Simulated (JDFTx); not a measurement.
# TiP (F-43m) in JDFTx: equation of state

Aim: energy against volume of TiP in PBE, for its equilibrium volume and stiffness.

Program: JDFTx 1.7.0 (patched build). These are calculated values, not measurements. Logs are shortened: lines on timing, memory, paths and dates and some standing lists are left out, and cuts for length are marked. The log counts tension as positive stress, the text compression.

## 1. The structure

Symmetry: F-43m, No. 216, cubic system. The conventional cell has a = 5.551 Å, b = 5.551 Å, c = 5.551 Å, α = 90.00°, β = 90.00°, γ = 90.00°. Ti (site symmetry -43m) has 4 P at 2.40 Å as nearest neighbours. P (site symmetry -43m) has 4 Ti at 2.40 Å as nearest neighbours.

The cell was built by a generator and needn't be a form met in nature.

## 2. Equation of state, PBE, 20.09 Å³/atom (volume scaled by 0.94)

TiP.in reads:

```
lattice \
    0.0000000000     5.1374950990     5.1374950990 \
    5.1374950990     0.0000000000     5.1374950990 \
    5.1374950990     5.1374950990     0.0000000000
coords-type Lattice
ion Ti     0.5000000000     0.5000000000     0.5000000000 1
ion P      0.2500000000     0.2500000000     0.2500000000 1

ion-species pseudo/Ti.upf
ion-species pseudo/P.upf
elec-cutoff 42 336
elec-ex-corr gga-PBE
kpoint-folding 8 8 8
elec-smearing Fermi 0.0018374661
elec-n-bands 14
electronic-SCF nIterations 100 energyDiffThreshold 1e-09
electronic-minimize nIterations 30 energyDiffThreshold 1e-7
forces-output-coords Cartesian

dump-name run.$VAR
dump End Ecomponents EigStats BandEigs Kpoints Forces Stress ElecDensity Dtot KEdensity
```

Potentials or basis: PseudoDojo-SR-PBE-0.5-standard with smoothed tails.

Run with:

```console
> jdftx -c 1 -i TiP.in -o TiP.out
```

The log of the run:

```text
*************** JDFTx 1.7.0 (patched build) ***************

Input parsed successfully to the following command list (including defaults):

basis kpoint-dependent
coords-type Lattice
core-overlap-check vector
coulomb-interaction Periodic
davidson-band-ratio 1.1
dump End Forces ElecDensity KEdensity Dtot BandEigs EigStats Ecomponents Stress Kpoints
dump-name run.$VAR
elec-cutoff 42 336
elec-eigen-algo Davidson
elec-ex-corr gga-PBE
elec-n-bands 14 1
elec-smearing Fermi 0.00183747
electronic-minimize  \
	dirUpdateScheme      FletcherReeves \
	linminMethod         DirUpdateRecommended \
	nIterations          30 \
	history              15 \
	knormThreshold       0 \
	maxThreshold         no \
	energyDiffThreshold  1e-07 \
	nEnergyDiff          2 \
	convergeAll          no \
	alphaTstart          1 \
	alphaTmin            1e-10 \
	updateTestStepSize   yes \
	alphaTreduceFactor   0.1 \
	alphaTincreaseFactor 3 \
	nAlphaAdjustMax      3 \
	wolfeEnergy          0.0001 \
	wolfeGradient        0.9 \
	abortOnFailedStep    no \
	fdTest               no
electronic-scf  \
	nIterations	100 \
	energyDiffThreshold	1e-09 \
	residualThreshold	1e-07 \
	mixFraction	0.5 \
	qMetric	0.8 \
	history	10 \
	nEigSteps	2 \
	eigDiffThreshold	1e-08 \
	mixedVariable	Density \
	qKerker	0.8 \
	qKappa	-1 \
	verbose	no \
	mixFractionMag	1.5
exchange-regularization WignerSeitzTruncated
fluid None
fluid-ex-corr lda-TF lda-PZ
fluid-gummel-loop 10 1.000000e-05
fluid-minimize  \
	dirUpdateScheme      PolakRibiere \
	linminMethod         DirUpdateRecommended \
	nIterations          100 \
	history              15 \
	knormThreshold       0 \
	maxThreshold         no \
	energyDiffThreshold  0 \
	nEnergyDiff          2 \
	convergeAll          no \
	alphaTstart          1 \
	alphaTmin            1e-10 \
	updateTestStepSize   yes \
	alphaTreduceFactor   0.1 \
	alphaTincreaseFactor 3 \
	nAlphaAdjustMax      3 \
	wolfeEnergy          0.0001 \
	wolfeGradient        0.9 \
	abortOnFailedStep    no \
	fdTest               no
fluid-solvent H2O 55.338 ScalarEOS \
	epsBulk 78.4 \
	pMol 0.92466 \
	epsInf 1.77 \
[... 124 lines left out ...]
  'P' pseudopotential, 'PBE' functional
  Generated using ONCVPSP code by D. R. Hamann
  5 valence electrons, 2 orbitals, 6 projectors, 1001 radial grid points, with lMax = 2
    3S    l: 0   occupation:  2.0   eigenvalue: -0.513364
    3P    l: 1   occupation:  3.0   eigenvalue: -0.202372
  Core radius for overlap checks: 1.66 bohrs.

Initialized 2 species with 2 total atoms.

Folded 1 k-points by 8x8x8 to 512 k-points.

---------- Setting up k-points, bands, fillings ----------
Adding inversion symmetry to k-mesh for non-inversion-symmetric unit cell.
Reduced to 29 k-points under symmetry.
Computing the number of bands and number of electrons
Calculating initial fillings.
nElectrons:  17.000000   nBands: 14   nStates: 29

----- Setting up reduced wavefunction bases (one per k-point) -----
average nbasis = 3526.209 , ideal nbasis = 3525.755

---------- Setting up ewald sum ----------
Optimum gaussian width for ewald sums = 2.333361 bohr.
Real space sum over 1331 unit cells with max indices [  5  5  5  ]
Reciprocal space sum over 2197 terms with max indices [  6  6  6  ]

---------- Allocating electronic variables ----------
Initializing wave functions:  linear combination of atomic orbitals
Ti pseudo-atom occupations:   s ( 2 2 )  p ( 6 )  d ( 2 )
P pseudo-atom occupations:   s ( 2 )  p ( 3 )
	FillingsUpdate:  mu: +0.303364023  nElectrons: 17.000000
LCAOMinimize: Iter:   0  F: -64.8788407452205718  |grad|_K:  4.610e-03  alpha:  1.000e+00
	FillingsUpdate:  mu: +0.340982439  nElectrons: 17.000000
LCAOMinimize: Iter:   1  F: -64.8975028759174108  |grad|_K:  1.878e-03  alpha:  1.838e-01  linmin: -4.109e-01  cgtest:  9.332e-01
LCAOMinimize: Encountered beta<0, resetting CG.
[... 9 lines of inner loops ...]
LCAOMinimize: Iter:   5  F: -64.9015646986476469  |grad|_K:  8.587e-07  alpha:  8.997e-01  linmin: -1.940e-04  cgtest:  7.071e-02
	FillingsUpdate:  mu: +0.359193238  nElectrons: 17.000000
LCAOMinimize: Iter:   6  F: -64.9015646999969391  |grad|_K:  5.825e-07  alpha:  5.598e-01  linmin: -1.579e-04  cgtest:  5.321e-04
LCAOMinimize: Converged (|Delta F|<1.000000e-06 for 2 iters).

-------- Electronic minimization -----------
Will mix electronic density at each iteration.
	FillingsUpdate:  mu: +0.359193238  nElectrons: 17.000000
	FillingsUpdate:  mu: +0.339203806  nElectrons: 17.000000
SCF: Cycle:  0   F: -64.950801545499999   dF: -4.924e-02   |Residual|: 8.352e-02   |deigs|: 3.115e-02
	FillingsUpdate:  mu: +0.322343578  nElectrons: 17.000000
SCF: Cycle:  1   F: -64.957101279121659   dF: -6.300e-03   |Residual|: 3.630e-02   |deigs|: 2.155e-02
	FillingsUpdate:  mu: +0.323279310  nElectrons: 17.000000
SCF: Cycle:  2   F: -64.958154007433905   dF: -1.053e-03   |Residual|: 1.885e-02   |deigs|: 2.676e-03
	FillingsUpdate:  mu: +0.319841930  nElectrons: 17.000000
SCF: Cycle:  3   F: -64.958342875279413   dF: -1.889e-04   |Residual|: 5.781e-03   |deigs|: 4.580e-03
	FillingsUpdate:  mu: +0.321018772  nElectrons: 17.000000
SCF: Cycle:  4   F: -64.958349647562855   dF: -6.772e-06   |Residual|: 2.973e-03   |deigs|: 1.581e-03
	FillingsUpdate:  mu: +0.320530706  nElectrons: 17.000000
SCF: Cycle:  5   F: -64.958360985858306   dF: -1.134e-05   |Residual|: 7.456e-04   |deigs|: 6.415e-04
	FillingsUpdate:  mu: +0.320472960  nElectrons: 17.000000
SCF: Cycle:  6   F: -64.958361587110772   dF: -6.013e-07   |Residual|: 3.005e-04   |deigs|: 9.671e-05
	FillingsUpdate:  mu: +0.320413578  nElectrons: 17.000000
SCF: Cycle:  7   F: -64.958361752954360   dF: -1.658e-07   |Residual|: 2.095e-04   |deigs|: 9.287e-05
	FillingsUpdate:  mu: +0.320444222  nElectrons: 17.000000
SCF: Cycle:  8   F: -64.958361825546120   dF: -7.259e-08   |Residual|: 3.169e-05   |deigs|: 5.234e-05
	FillingsUpdate:  mu: +0.320447520  nElectrons: 17.000000
SCF: Cycle:  9   F: -64.958361835679924   dF: -1.013e-08   |Residual|: 2.908e-05   |deigs|: 1.110e-05
	FillingsUpdate:  mu: +0.320441937  nElectrons: 17.000000
SCF: Cycle: 10   F: -64.958361841144210   dF: -5.464e-09   |Residual|: 3.612e-06   |deigs|: 1.737e-05
	FillingsUpdate:  mu: +0.320441647  nElectrons: 17.000000
SCF: Cycle: 11   F: -64.958361842202422   dF: -1.058e-09   |Residual|: 6.137e-06   |deigs|: 1.131e-05
	FillingsUpdate:  mu: +0.320441979  nElectrons: 17.000000
SCF: Cycle: 12   F: -64.958361842606763   dF: -4.043e-10   |Residual|: 2.004e-06   |deigs|: 8.331e-06
	FillingsUpdate:  mu: +0.320442093  nElectrons: 17.000000
SCF: Cycle: 13   F: -64.958361842716641   dF: -1.099e-10   |Residual|: 2.891e-07   |deigs|: 6.830e-06
SCF: Converged (|Delta E|<1.000000e-09 for 2 iters).

Setting wave functions to eigenvectors of Hamiltonian

# Stress tensor in Cartesian coordinates [Eh/a0^3]:
[ -0.000205331            0            0  ]
[            0 -0.000205331            0  ]
[            0            0 -0.000205331  ]

# Ionic positions in lattice coordinates:
ion Ti   0.500000000000000   0.500000000000000   0.500000000000000 1
ion P   0.250000000000000   0.250000000000000   0.250000000000000 1

# Forces in Cartesian coordinates:
force Ti  -0.000000000000000  -0.000000000000000   0.000000000000000 1
force P  -0.000000000000000  -0.000000000000000   0.000000000000000 1

# Energy components:
   Eewald =      -42.3880699710130315
       EH =       17.5362529901060213
     Eloc =      -58.3638380969870383
      Enl =        1.6227052758895735
      Exc =      -10.8041988396880342
 Exc_core =        1.3586692281931960
       KE =       26.0806901608212662
-------------------------------------
     Etot =      -64.9577892526780403
       TS =        0.0005725900386074
-------------------------------------
        F =      -64.9583618427166414

IonicMinimize: Iter:   0  F: -64.958361842716641  |grad|_K:  3.124e-36
IonicMinimize: Converged (|grad|_K<1.000000e-04).

#--- Lowdin population analysis ---
# oxidation-state Ti +0.643
# oxidation-state P -0.529

Dumping 'run.eigStats' ...
	eMin: -1.785670 at state 0 ( [ +0.000000 +0.000000 +0.000000 ] spin 0 )
	HOMO: +0.320284 at state 15 ( [ +0.000000 +0.250000 -0.375000 ] spin 0 )
	mu  : +0.320442
	LUMO: +0.323428 at state 6 ( [ +0.000000 +0.125000 +0.250000 ] spin 0 )
	eMax: +0.590474 at state 28 ( [ +0.250000 +0.500000 -0.250000 ] spin 0 )
	HOMO-LUMO gap: +0.003144
	Optical gap  : +0.019122 at state 15 ( [ +0.000000 +0.250000 -0.375000 ] spin 0 )
Done!
```

Run time: 2.1 min. Hardware: 1 thread of Arm Neoverse V1, shared host; peak memory 0.14 GiB.

What came out:

| Quantity | Value |
| --- | --- |
| Free energy | -1767.6071 eV |
| Pressure | 6.0 GPa |
| Band gap on the k mesh | none (metal or under the smearing width) |
| Loewdin charges | Ti +0.64; P -0.53 e |

## 3. Equation of state, PBE, 20.52 Å³/atom (volume scaled by 0.96)

TiP.in: that of step 2 with these lines changed.

```diff
@@ -1,5 +1,5 @@
 lattice \
-    0.0000000000     5.1374950990     5.1374950990 \
-    5.1374950990     0.0000000000     5.1374950990 \
-    5.1374950990     5.1374950990     0.0000000000
+    0.0000000000     5.1736758341     5.1736758341 \
+    5.1736758341     0.0000000000     5.1736758341 \
+    5.1736758341     5.1736758341     0.0000000000
 coords-type Lattice
@@ -20,2 +20,2 @@
 dump-name run.$VAR
-dump End Ecomponents EigStats BandEigs Kpoints Forces Stress ElecDensity Dtot KEdensity
+dump End Ecomponents EigStats BandEigs Kpoints Forces Stress
```

Potentials or basis: PseudoDojo-SR-PBE-0.5-standard with smoothed tails.

Run with:

```console
> jdftx -c 1 -i TiP.in -o TiP.out
```

It took 2.1 min on 1 thread of Arm Neoverse V1, shared host; peak memory 0.14 GiB.

Results (log left out):

```yaml
Free_energy: -1767.6333 eV
Pressure: 3.8 GPa
Band_gap_on_the_k_mesh: none (metal or under the smearing width)
Loewdin_charges: Ti +0.66; P -0.55 e
```

## 4. Equation of state, PBE, 20.95 Å³/atom (volume scaled by 0.98)

TiP.in: that of step 3 with these lines changed.

```diff
@@ -1,5 +1,5 @@
 lattice \
-    0.0000000000     5.1736758341     5.1736758341 \
-    5.1736758341     0.0000000000     5.1736758341 \
-    5.1736758341     5.1736758341     0.0000000000
+    0.0000000000     5.2093574846     5.2093574846 \
+    5.2093574846     0.0000000000     5.2093574846 \
+    5.2093574846     5.2093574846     0.0000000000
 coords-type Lattice
```

Run with:

```console
> jdftx -c 1 -i TiP.in -o TiP.out
```

Run time: 2.1 min. Hardware: 1 thread of Arm Neoverse V1, shared host; peak memory 0.15 GiB.

Results (log left out):

```yaml
Free_energy: -1767.6483 eV
Pressure: 1.8 GPa
Band_gap_on_the_k_mesh: none (metal or under the smearing width)
Loewdin_charges: Ti +0.67; P -0.56 e
```

## 5. Equation of state, PBE, 21.38 Å³/atom

TiP.in: that of step 4 with these lines changed.

```diff
@@ -1,5 +1,5 @@
 lattice \
-    0.0000000000     5.2093574846     5.2093574846 \
-    5.2093574846     0.0000000000     5.2093574846 \
-    5.2093574846     5.2093574846     0.0000000000
+    0.0000000000     5.2445569137     5.2445569137 \
+    5.2445569137     0.0000000000     5.2445569137 \
+    5.2445569137     5.2445569137     0.0000000000
 coords-type Lattice
```

Run with:

```console
> jdftx -c 1 -i TiP.in -o TiP.out
```

Run time: 2.1 min. Hardware: 1 thread of Arm Neoverse V1, shared host; peak memory 0.15 GiB.

Results (log left out):

```yaml
Free_energy: -1767.6531 eV
Pressure: 0.0 GPa
Band_gap_on_the_k_mesh: none (metal or under the smearing width)
Loewdin_charges: Ti +0.69; P -0.57 e
```

## 6. Equation of state, PBE, 21.80 Å³/atom (volume scaled by 1.02)

TiP.in: that of step 5 with these lines changed.

```diff
@@ -1,5 +1,5 @@
 lattice \
-    0.0000000000     5.2445569137     5.2445569137 \
-    5.2445569137     0.0000000000     5.2445569137 \
-    5.2445569137     5.2445569137     0.0000000000
+    0.0000000000     5.2792900908     5.2792900908 \
+    5.2792900908     0.0000000000     5.2792900908 \
+    5.2792900908     5.2792900908     0.0000000000
 coords-type Lattice
```

Potentials or basis: PseudoDojo-SR-PBE-0.5-standard with smoothed tails.

Run with:

```console
> jdftx -c 1 -i TiP.in -o TiP.out
```

Wall time 2.1 min (1 thread of Arm Neoverse V1, shared host); peak memory 0.15 GiB.

It converged, with:

```
Free energy            : -1767.6486 eV
Pressure               : -1.7 GPa
Band gap on the k mesh : none (metal or under the smearing width)
Loewdin charges        : Ti +0.70; P -0.59 e
```

## 7. Equation of state, PBE, 22.23 Å³/atom (volume scaled by 1.04)

TiP.in: that of step 6 with these lines changed.

```diff
@@ -1,5 +1,5 @@
 lattice \
-    0.0000000000     5.2792900908     5.2792900908 \
-    5.2792900908     0.0000000000     5.2792900908 \
-    5.2792900908     5.2792900908     0.0000000000
+    0.0000000000     5.3135721559     5.3135721559 \
+    5.3135721559     0.0000000000     5.3135721559 \
+    5.3135721559     5.3135721559     0.0000000000
 coords-type Lattice
```

Run with:

```console
> jdftx -c 1 -i TiP.in -o TiP.out
```

Run time: 2 min. Hardware: 1 thread of Arm Neoverse V1, shared host; peak memory 0.15 GiB.

Results (log left out):

| Property | Result |
| --- | --- |
| Free energy | -1767.6357 eV |
| Pressure | -3.2 GPa |
| Band gap on the k mesh | none (metal or under the smearing width) |
| Loewdin charges | Ti +0.71; P -0.60 e |

## 8. Equation of state, PBE, 22.66 Å³/atom (volume scaled by 1.06)

TiP.in: that of step 7 with these lines changed.

```diff
@@ -1,5 +1,5 @@
 lattice \
-    0.0000000000     5.3135721559     5.3135721559 \
-    5.3135721559     0.0000000000     5.3135721559 \
-    5.3135721559     5.3135721559     0.0000000000
+    0.0000000000     5.3474174772     5.3474174772 \
+    5.3474174772     0.0000000000     5.3474174772 \
+    5.3474174772     5.3474174772     0.0000000000
 coords-type Lattice
```

Run with:

```console
> jdftx -c 1 -i TiP.in -o TiP.out
```

Run time: 2 min. Hardware: 1 thread of Arm Neoverse V1, shared host; peak memory 0.15 GiB.

The run converged. Its results:

| Quantity | Value |
| --- | --- |
| Free energy | -1767.6151 eV |
| Pressure | -4.5 GPa |
| Band gap on the k mesh | none (metal or under the smearing width) |
| Loewdin charges | Ti +0.72; P -0.61 e |

## 9. Equation of state, PBE

Potentials or basis: PseudoDojo-SR-PBE-0.5-standard with smoothed tails.

No new run: the results of the series are fitted here.

Results:

- Equilibrium volume: 21.37 Å³/atom
- Bulk modulus: 87 GPa
- Pressure derivative of the bulk modulus: 3.9

Energy against volume, from the lowest point:
| volume (Å³/atom) | energy (meV/atom) |
| --- | --- |
| 20.094 | 23.01 |
| 20.521 | 9.87 |
| 20.949 | 2.38 |
| 21.376 | 0.00 |
| 21.804 | 2.26 |
| 22.231 | 8.71 |
| 22.659 | 18.98 |
